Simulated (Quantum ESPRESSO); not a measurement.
# Nb3W (P6/mmm) in Quantum ESPRESSO: band structure with PW91

Aim: the band structure of Nb3W with PW91.

Everything below comes from runs of Quantum ESPRESSO 7.5. Logs are shortened: lines on timing, memory, paths and dates and some standing lists are left out, and cuts for length are marked.

### 1 Starting point

The structure is hexagonal, space group P6/mmm (No. 191). The conventional cell has a = 4.205 Å, b = 4.205 Å, c = 4.438 Å, α = 90.00°, β = 90.00°, γ = 120.00°. Nb (site symmetry 6/mmm) has 2 W at 2.22 Å as nearest neighbours. Around Nb (site symmetry -6m2) lie 3 Nb at 2.43 Å and 3 W at 2.43 Å. W (site symmetry 6/mmm) has 8 Nb at 2.22 to 2.43 Å as nearest neighbours.

The cell was built by a generator and needn't be a form met in nature.

### 2 Band structure, PW91

Contents of pw.in:

```
&CONTROL
  calculation = 'scf'
  prefix = 'pwscf'
  outdir = './tmp'
  pseudo_dir = './pseudo'
  tprnfor = .true.
  tstress = .true.
  disk_io = 'low'
/
&SYSTEM
  ibrav = 0
  nat = 4
  ntyp = 2
  ecutwfc = 82
  nbnd = 36
  input_dft = 'pw91'
  occupations = 'smearing'
  smearing = 'fd'
  degauss = 0.00367493
/
&ELECTRONS
  conv_thr = 8d-10
  electron_maxstep = 120
  mixing_beta = 0.5
/
ATOMIC_SPECIES
Nb    92.9064 Nb.upf
W    183.8400 W.upf
CELL_PARAMETERS angstrom
   4.2052664700    0.0000000000    0.0000000000
  -2.1026332400    3.6418675900    0.0000000000
   0.0000000000    0.0000000000    4.4382220400
ATOMIC_POSITIONS crystal
Nb     0.0000000000    0.0000000000    0.5000000000
Nb     0.3333333300    0.6666666700    0.0000000000
Nb     0.6666666700    0.3333333300    0.0000000000
W      0.0000000000    0.0000000000    0.0000000000
K_POINTS automatic
7 7 6 0 0 0
```

Contents of bands.in:

```
&CONTROL
  calculation = 'bands'
  prefix = 'pwscf'
  outdir = './tmp'
  pseudo_dir = './pseudo'
  disk_io = 'low'
  verbosity = 'high'
/
&SYSTEM
  ibrav = 0
  nat = 4
  ntyp = 2
  ecutwfc = 82
  nbnd = 36
  input_dft = 'pw91'
  occupations = 'smearing'
  smearing = 'fd'
  degauss = 0.00367493
/
&ELECTRONS
  conv_thr = 1d-08
  electron_maxstep = 120
  mixing_beta = 0.5
  diago_full_acc = .true.
/
ATOMIC_SPECIES
Nb    92.9064 Nb.upf
W    183.8400 W.upf
CELL_PARAMETERS angstrom
   4.2052664700    0.0000000000    0.0000000000
  -2.1026332400    3.6418675900    0.0000000000
   0.0000000000    0.0000000000    4.4382220400
ATOMIC_POSITIONS crystal
Nb     0.0000000000    0.0000000000    0.5000000000
Nb     0.3333333300    0.6666666700    0.0000000000
Nb     0.6666666700    0.3333333300    0.0000000000
W      0.0000000000    0.0000000000    0.0000000000
K_POINTS crystal
60
 0.0000000000  0.0000000000  0.0000000000 1
 0.0714285714  0.0000000000  0.0000000000 1
 0.1428571429  0.0000000000  0.0000000000 1
 0.2142857143  0.0000000000  0.0000000000 1
 0.2857142857  0.0000000000  0.0000000000 1
 0.3571428571  0.0000000000  0.0000000000 1
 0.4285714286  0.0000000000  0.0000000000 1
 0.5000000000  0.0000000000  0.0000000000 1
 0.4444444444  0.1111111111  0.0000000000 1
 0.3888888889  0.2222222222  0.0000000000 1
 0.3333333333  0.3333333333  0.0000000000 1
 0.2916666667  0.2916666667  0.0000000000 1
 0.2500000000  0.2500000000  0.0000000000 1
 0.2083333333  0.2083333333  0.0000000000 1
 0.1666666667  0.1666666667  0.0000000000 1
 0.1250000000  0.1250000000  0.0000000000 1
 0.0833333333  0.0833333333  0.0000000000 1
 0.0416666667  0.0416666667  0.0000000000 1
 0.0000000000  0.0000000000  0.0000000000 1
 0.0000000000  0.0000000000  0.0833333333 1
 0.0000000000  0.0000000000  0.1666666667 1
 0.0000000000  0.0000000000  0.2500000000 1
 0.0000000000  0.0000000000  0.3333333333 1
 0.0000000000  0.0000000000  0.4166666667 1
 0.0000000000  0.0000000000  0.5000000000 1
 0.0714285714  0.0000000000  0.5000000000 1
 0.1428571429  0.0000000000  0.5000000000 1
 0.2142857143  0.0000000000  0.5000000000 1
 0.2857142857  0.0000000000  0.5000000000 1
 0.3571428571  0.0000000000  0.5000000000 1
 0.4285714286  0.0000000000  0.5000000000 1
 0.5000000000  0.0000000000  0.5000000000 1
 0.4583333333  0.0833333333  0.5000000000 1
 0.4166666667  0.1666666667  0.5000000000 1
 0.3750000000  0.2500000000  0.5000000000 1
 0.3333333333  0.3333333333  0.5000000000 1
 0.2962962963  0.2962962963  0.5000000000 1
 0.2592592593  0.2592592593  0.5000000000 1
 0.2222222222  0.2222222222  0.5000000000 1
 0.1851851852  0.1851851852  0.5000000000 1
 0.1481481481  0.1481481481  0.5000000000 1
 0.1111111111  0.1111111111  0.5000000000 1
 0.0740740741  0.0740740741  0.5000000000 1
 0.0370370370  0.0370370370  0.5000000000 1
 0.0000000000  0.0000000000  0.5000000000 1
 0.5000000000  0.0000000000  0.5000000000 1
 0.5000000000  0.0000000000  0.4285714286 1
 0.5000000000  0.0000000000  0.3571428571 1
 0.5000000000  0.0000000000  0.2857142857 1
 0.5000000000  0.0000000000  0.2142857143 1
 0.5000000000  0.0000000000  0.1428571429 1
 0.5000000000  0.0000000000  0.0714285714 1
 0.5000000000  0.0000000000  0.0000000000 1
 0.3333333333  0.3333333333  0.0000000000 1
 0.3333333333  0.3333333333  0.0833333333 1
 0.3333333333  0.3333333333  0.1666666667 1
 0.3333333333  0.3333333333  0.2500000000 1
 0.3333333333  0.3333333333  0.3333333333 1
 0.3333333333  0.3333333333  0.4166666667 1
 0.3333333333  0.3333333333  0.5000000000 1
```

Potentials or basis: PseudoDojo 0.4 SR PBE stringent.

Run with:

```console
> OMP_NUM_THREADS=1 pw.x -in pw.in > pw.out
> OMP_NUM_THREADS=1 pw.x -in bands.in > bands.out
```

pw.out:

```text
This program is part of the open-source Quantum ESPRESSO suite
     for quantum simulation of materials; please cite
         "P. Giannozzi et al., J. Phys.:Condens. Matter 21 395502 (2009);
         "P. Giannozzi et al., J. Phys.:Condens. Matter 29 465901 (2017);
         "P. Giannozzi et al., J. Chem. Phys. 152 154105 (2020);
     in publications or presentations arising from this work. More details at

     IMPORTANT: XC functional enforced from input :
     Exchange-correlation= PW91
                           (   1   4   2   2   0   0   0)
     Any further DFT definition will be discarded
     Please, verify this is what you really want

     Message from routine setup:
     using ibrav=0 with symmetry is DISCOURAGED, use correct ibrav instead

     G-vector sticks info
     --------------------
     sticks:   dense  smooth     PW     G-vecs:    dense   smooth      PW
     Sum        1417    1417    409                46033    46033    6985

     Using Slab Decomposition

     bravais-lattice index     =            0
     lattice parameter (alat)  =       7.9468  a.u.
     unit-cell volume          =     458.6943 (a.u.)^3
     number of atoms/cell      =            4
     number of atomic types    =            2
     number of electrons       =        53.00
     number of Kohn-Sham states=           36
     kinetic-energy cutoff     =      82.0000  Ry
     charge density cutoff     =     328.0000  Ry
     scf convergence threshold =      8.0E-10
     mixing beta               =       0.5000
     number of iterations used =            8  plain     mixing
     Exchange-correlation= PW91
                           (   1   4   2   2   0   0   0)

     celldm(1)=   7.946802  celldm(2)=   0.000000  celldm(3)=   0.000000
     celldm(4)=   0.000000  celldm(5)=   0.000000  celldm(6)=   0.000000

     crystal axes: (cart. coord. in units of alat)
               a(1) = (   1.000000   0.000000   0.000000 )
               a(2) = (  -0.500000   0.866025   0.000000 )
               a(3) = (   0.000000   0.000000   1.055396 )

     reciprocal axes: (cart. coord. in units 2 pi/alat)
               b(1) = (  1.000000  0.577350 -0.000000 )
               b(2) = (  0.000000  1.154701  0.000000 )
               b(3) = (  0.000000 -0.000000  0.947512 )

     PseudoPot. # 1 for Nb read from file:
     Nb.upf
     Pseudo is Norm-conserving + core correction, Zval = 13.0
     Generated using ONCVPSP code by D. R. Hamann
     Using radial grid of 1680 points,  6 beta functions with:
                l(1) =   0
                l(2) =   0
                l(3) =   1
                l(4) =   1
                l(5) =   2
                l(6) =   2

     PseudoPot. # 2 for W  read from file:
     W.upf
     Pseudo is Norm-conserving + core correction, Zval = 14.0
     Generated using ONCVPSP code by D. R. Hamann
     Using radial grid of 1396 points,  8 beta functions with:
                l(1) =   0
                l(2) =   0
                l(3) =   1
                l(4) =   1
                l(5) =   2
                l(6) =   2
                l(7) =   3
                l(8) =   3

     atomic species   valence    mass     pseudopotential
     Nb               13.00    92.90640     Nb( 1.00)
     W                14.00   183.84000     W ( 1.00)

     24 Sym. Ops., with inversion, found

   Cartesian axes

     site n.     atom                  positions (alat units)
         1        Nb     tau(   1) = (   0.0000000   0.0000000   0.5276981  )
         2        Nb     tau(   2) = (  -0.0000000   0.5773503   0.0000000  )
         3        Nb     tau(   3) = (   0.5000000   0.2886751   0.0000000  )
         4        W      tau(   4) = (   0.0000000   0.0000000   0.0000000  )

     number of k points=    32  Fermi-Dirac smearing, width (Ry)=  0.0037
                       cart. coord. in units 2pi/alat
        k(    1) = (   0.0000000   0.0000000   0.0000000), wk =   0.0068027
        k(    2) = (   0.0000000   0.0000000   0.1579186), wk =   0.0136054
        k(    3) = (   0.0000000   0.0000000   0.3158372), wk =   0.0136054
        k(    4) = (   0.0000000   0.0000000  -0.4737558), wk =   0.0068027
        k(    5) = (   0.0000000   0.1649572   0.0000000), wk =   0.0408163
        k(    6) = (   0.0000000   0.1649572   0.1579186), wk =   0.0816327
[... 24 lines left out ...]
        k(   31) = (   0.2857143   0.4948717   0.3158372), wk =   0.0816327
        k(   32) = (   0.2857143   0.4948717  -0.4737558), wk =   0.0408163

     Dense  grid:    46033 G-vectors     FFT dimensions: (  45,  45,  50)

     Initial potential from superposition of free atoms

     starting charge      52.9925, renormalised to      53.0000
     Starting wfcs are   40 randomized atomic wfcs

     Self-consistent Calculation

     iteration #  1     ecut=    82.00 Ry     beta= 0.50
     Davidson diagonalization with overlap
     ethr =  1.00E-02,  avg # of iterations =  2.8

     total energy              =    -524.23561754 Ry
     estimated scf accuracy    <       1.86513331 Ry

     iteration #  2     ecut=    82.00 Ry     beta= 0.50
     Davidson diagonalization with overlap
     ethr =  3.52E-03,  avg # of iterations =  3.9

     total energy              =    -524.16657328 Ry
     estimated scf accuracy    <       6.75498170 Ry

     iteration #  3     ecut=    82.00 Ry     beta= 0.50
     Davidson diagonalization with overlap
     ethr =  3.52E-03,  avg # of iterations =  2.2

     total energy              =    -525.03716111 Ry
     estimated scf accuracy    <       0.93347157 Ry

     iteration #  4     ecut=    82.00 Ry     beta= 0.50
     Davidson diagonalization with overlap
     ethr =  1.76E-03,  avg # of iterations =  1.8

     total energy              =    -525.11611496 Ry
     estimated scf accuracy    <       0.04924934 Ry

     iteration #  5     ecut=    82.00 Ry     beta= 0.50
     Davidson diagonalization with overlap
     ethr =  9.29E-05,  avg # of iterations =  5.3
[... 29 lines left out ...]
     total energy              =    -525.12983884 Ry
     estimated scf accuracy    <       0.00000130 Ry

     iteration # 10     ecut=    82.00 Ry     beta= 0.50
     Davidson diagonalization with overlap
     ethr =  2.45E-09,  avg # of iterations =  2.0

     total energy              =    -525.12983904 Ry
     estimated scf accuracy    <       0.00000011 Ry

     iteration # 11     ecut=    82.00 Ry     beta= 0.50
     Davidson diagonalization with overlap
     ethr =  2.05E-10,  avg # of iterations =  4.3

     total energy              =    -525.12983906 Ry
     estimated scf accuracy    <          2.6E-09 Ry

     iteration # 12     ecut=    82.00 Ry     beta= 0.50
     Davidson diagonalization with overlap
     ethr =  4.89E-12,  avg # of iterations =  4.8

     End of self-consistent calculation

          k = 0.0000 0.0000 0.0000 (  5797 PWs)   bands (ev):

   -53.6140 -35.2417 -35.1925 -34.3304 -19.2658 -18.4665 -18.4665 -12.4755
   -12.4755 -11.2176 -11.2176 -11.1500 -10.6518 -10.4588  -9.9064  -9.9064
    13.2236  14.7153  14.7153  14.7992  16.1050  17.9695  17.9695  18.3872
    18.3872  19.4712  19.4712  19.7793  19.7793  21.3639  21.3639  21.7160
    22.2181  23.8600  23.8600  26.0142

          k = 0.0000 0.0000 0.1579 (  5778 PWs)   bands (ev):

   -53.6134 -35.2466 -35.2024 -34.3304 -19.0874 -18.4634 -18.4634 -12.4752
   -12.4752 -11.2288 -11.2288 -11.1556 -10.9686 -10.4602  -9.9066  -9.9066
    13.4545  15.0526  15.0526  15.3112  16.4401  17.4548  17.4548  18.8859
    18.8859  19.3499  19.3499  19.8350  19.8350  21.3855  21.4414  21.4414
    21.9534  23.2870  23.2870  25.8453

          k = 0.0000 0.0000 0.3158 (  5742 PWs)   bands (ev):

   -53.6123 -35.2633 -35.2151 -34.3303 -18.6933 -18.4571 -18.4571 -12.4747
   -12.4747 -11.6370 -11.2511 -11.2511 -11.1560 -10.4631  -9.9069  -9.9069
    13.8462  15.9785  15.9785  16.0430  16.9800  16.9800  17.9706  18.8332
    18.8332  19.2602  19.2602  19.9851  19.9851  20.1831  21.6349  21.6349
    22.1127  22.1127  22.5358  25.0326

          k = 0.0000 0.0000-0.4738 (  5760 PWs)   bands (ev):

   -53.6117 -35.2745 -35.2183 -34.3303 -18.4721 -18.4540 -18.4540 -12.4745
   -12.4745 -11.9860 -11.2623 -11.2623 -11.1598 -10.4646  -9.9070  -9.9070
    14.0233  16.4308  16.8092  16.8092  16.8761  16.8761  18.0870  18.0870
    18.4804  19.3545  19.3545  20.0702  20.0702  21.2522  21.6076  21.6076
    21.7521  21.7521  22.6828  22.9192
[... 203 lines left out ...]
   -53.6108 -35.2294 -34.8973 -34.7251 -19.0737 -18.4412 -18.3409 -12.6955
   -11.2720 -11.2668 -11.2096 -10.9746 -10.9090 -10.8760 -10.7559  -9.8292
    14.1346  14.4233  14.4596  14.6532  14.8812  15.7488  16.8526  17.5947
    17.9111  20.4211  20.7635  21.0641  22.0888  22.4226  22.4944  23.0105
    23.9111  24.1959  24.3635  24.9882

          k = 0.2857 0.4949 0.3158 (  5747 PWs)   bands (ev):

   -53.6097 -35.2587 -34.8972 -34.7250 -18.6798 -18.4349 -18.3346 -12.7013
   -11.6259 -11.3302 -11.2935 -11.2223 -10.9120 -10.8421 -10.7420  -9.8291
    14.1796  14.5156  14.9406  15.1540  15.3725  16.2873  17.8315  18.1453
    18.2736  20.0026  20.0130  21.1744  21.7962  22.0554  22.8550  23.1173
    23.5656  23.9573  23.9849  24.3454

          k = 0.2857 0.4949-0.4738 (  5744 PWs)   bands (ev):

   -53.6091 -35.2733 -34.8972 -34.7249 -18.4586 -18.4317 -18.3314 -12.7091
   -11.9665 -11.3564 -11.3094 -11.2253 -10.9121 -10.8282 -10.7359  -9.8290
    14.2013  14.5519  14.9902  15.6526  15.7620  16.2991  17.7867  18.2328
    19.4366  19.8479  20.9795  21.1291  21.3438  21.8242  22.3494  22.4969
    23.0253  23.8758  24.3557  24.4448

     the Fermi energy is    19.8395 ev

!    total energy              =    -525.12983906 Ry
     estimated scf accuracy    <          2.3E-10 Ry
     smearing contrib. (-TS)   =      -0.00178977 Ry
     internal energy E=F+TS    =    -525.12804930 Ry

     The total energy is F=E-TS. E is the sum of the following terms:
     one-electron contribution =    -133.42412636 Ry
     hartree contribution      =      98.51424366 Ry
     xc contribution           =    -113.37697539 Ry
     ewald contribution        =    -376.84119121 Ry

     convergence has been achieved in  12 iterations

     Forces acting on atoms (cartesian axes, Ry/au):

     atom    1 type  1   force =     0.00000000   -0.00000000    0.00000000
     atom    2 type  1   force =    -0.00000000   -0.00000000    0.00000000
     atom    3 type  1   force =     0.00000000    0.00000000    0.00000000
     atom    4 type  2   force =    -0.00000000    0.00000000   -0.00000000

     Total force =     0.000000     Total SCF correction =     0.000000

     Computing stress (Cartesian axis) and pressure

          total   stress  (Ry/bohr**3)                   (kbar)     P=      745.63
   0.00540014   0.00000000   0.00000000          794.39        0.00        0.00
   0.00000000   0.00540014   0.00000000            0.00      794.39        0.00
   0.00000000   0.00000000   0.00440576            0.00        0.00      648.11

=------------------------------------------------------------------------------=
   JOB DONE.
=------------------------------------------------------------------------------=
```

It took 3.5 min on 1 thread of Intel Xeon Platinum 8488C (Sapphire Rapids), shared host; peak memory 0.25 GiB.

Results:

| Quantity | Value |
| --- | --- |
| Free energy | -7144.7554 eV |
| Pressure | 74.6 GPa |
| Band gap on the k mesh | none (metal or under the smearing width) |

Stress tensor (GPa, compression positive):
```
79.44  0.00  0.00
 0.00 79.44  0.00
 0.00  0.00 64.81
```

Levels at the corners of the path, in eV from the Fermi level:
```
point  band 23  band 24  band 25  band 26  band 27  band 28  band 29  band 30  band 31  band 32
    Γ    -1.87    -1.45    -1.45    -0.37    -0.37    -0.06    -0.06     1.52     1.52     1.88
    M    -2.62    -2.60    -2.03    -1.47    -1.01     0.85     1.51     2.02     2.59     3.25
    K    -2.96    -2.20    -2.20     0.37     1.81     1.81     2.23     2.23     3.06     3.06
    Γ    -1.87    -1.45    -1.45    -0.37    -0.37    -0.06    -0.06     1.52     1.52     1.88
    A    -1.75    -1.75    -1.36    -0.48    -0.48     0.23     0.23     1.41     1.77     1.77
    L    -2.69    -2.26    -0.69    -0.57    -0.35     0.51     0.79     1.36     2.27     2.33
    H    -1.85    -1.85    -0.21    -0.21     1.28     1.46     1.87     1.87     2.75     3.12
    A    -1.75    -1.75    -1.36    -0.48    -0.48     0.23     0.23     1.41     1.77     1.77
    L    -2.69    -2.26    -0.69    -0.57    -0.35     0.51     0.79     1.36     2.27     2.33
    M    -2.62    -2.60    -2.03    -1.47    -1.01     0.85     1.51     2.02     2.59     3.25
    K    -2.96    -2.20    -2.20     0.37     1.81     1.81     2.23     2.23     3.06     3.06
    H    -1.85    -1.85    -0.21    -0.21     1.28     1.46     1.87     1.87     2.75     3.12
```

Caveat: the potentials were made for another functional, which shifts forces and pressure; the pressure on the cell as given is tens of GPa; spin-orbit coupling is left out, which moves the levels of the heavy elements.

### 3 For comparison

An earlier run on the cell as given: functional PBE; potentials or basis SSSP 1.3 efficiency PBE; cutoff 748 eV; density cutoff 5987 eV; k mesh 7 × 7 × 6; occupations fermi-dirac, width 0.05 eV; no spin polarisation.

- Pressure: 75.2 GPa
- Band gap on the k mesh: none (metal or under the smearing width)
